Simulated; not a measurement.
**Charge transition levels of S started on a N site next to H started in the widest void in β-Si3N4 (first site at 0.700, 0.670, 0.417 in fractions of the cell)**

Supercell of 43 atoms (a = 7.625 Å, b = 7.625 Å, c = 8.731 Å, α = 90.00°, β = 90.00°, γ = 120.00°), the single k point (¼, ¼, ¼) without its symmetry partners, the program with PAW and plane waves, without spin–orbit coupling. Each charge state was relaxed with PBEsol; other functionals are single points on PBEsol atoms; where several starts ran, each row takes the lowest. The valence top and gap of the host come from its small cell on a dense mesh, with the band extrema sought between the mesh points, lined up by the mean potential. Energies hold the monopole and alignment terms (assumed dielectric constant 8) and put the Fermi level at the host's valence top.

PBEsol (host gap 4.19 eV):

```tsv
charge	energy less that of q = +1 (eV)	moment (μB)	nearest atoms to the placed atom or the middle of the vacant sites (Å)
+1	0.000	1.0	Si 2.09, Si 2.09, Si 2.18, H 2.60
0	0.881	0 (no spin)	Si 2.07, Si 2.09, Si 2.29, N 2.65
```

Question: Where do the PBEsol transition levels lie? A level (q/q′) is [E(q′) − E(q)]/(q − q′).

Answer: Among the charges computed, from the valence top: (+1/0) at 0.88 eV.

HSE06 (host gap 5.76 eV):

```tsv
charge	energy less that of q = +1 (eV)	moment (μB)	nearest atoms to the placed atom or the middle of the vacant sites (Å)
+1	0.000	1.0	Si 2.09, Si 2.09, Si 2.18, H 2.60
0	1.807	0 (no spin)	Si 2.07, Si 2.09, Si 2.29, N 2.65
```

Question: Where do the HSE06 transition levels lie? A level (q/q′) is [E(q′) − E(q)]/(q − q′).

Answer: Among the charges computed, from the valence top: (+1/0) at 1.81 eV.

Question: By HSE06 the formation energies against the elements at the valence top are 3.96 eV (q = +1), 5.77 eV (q = 0). Which of these states is stable with the Fermi level 2.88 eV above the valence top?

Answer: E(q) + q·E_F gives 6.84 eV (q = +1), 5.77 eV (q = 0), so q = 0 (charges beyond the list could lie lower).

Each state relaxed from few starts and may have missed a lower structure; the structure can change with the charge, also beyond the atoms listed.

The (+1/0) level lies low in the gap with both functionals, at 0.88 eV in PBEsol and 1.81 eV in HSE06. In this configuration the pair is therefore a deep donor, not a source of free electrons. Sulfur brings one valence electron more than nitrogen and hydrogen another, so the neutral cell has an even count and can pair its electrons, whereas the positive state must keep one unpaired. Hydrogen is too far from sulfur for an S–H bond in the positive state, so the deep level probably reflects an electron from sulfur held at hydrogen or in a local Si–S state, not simple S–H bond formation. On electron capture the longest listed Si–S contact stretches from 2.18 to 2.29 Å, which suggests weakened bonding there, in keeping with sulfur's preference for two bonds over three. The higher HSE06 level probably reflects in part a lower valence top. Without energies for the separated impurities, neither binding of the pair nor passivation of sulfur by hydrogen is established.

Time and hardware: 15 of the runs behind this (inputs of 2 to 43 atoms) took 1.5 to 84 s of wall time each (median 30 s), on 2 to 8 threads of Arm Neoverse V2 (where recorded), plus one NVIDIA GB300 GPU for 3 of the runs. Among them: PBEsol single point (6 runs, 2 to 42 atoms), 1.5 to 13 s each on 2 to 8 threads, plus one NVIDIA GB300 GPU for 2 of the runs; PBEsol relaxation (43 atoms), 30 s on 7 threads; HSE06 single point (7 runs, 2 to 43 atoms), 2.8 to 84 s each on 2 to 8 threads, plus one NVIDIA GB300 GPU for one of the runs. Launch command of the longest: `dft run in.yaml --threads 7 --pin off --max-ram 13300MiB --runs-dir r --events-out ev --progress --plain`. The times give a sense of scale, and aren't a controlled comparison. Some machines were shared, so the times are rough. The program was a development build.
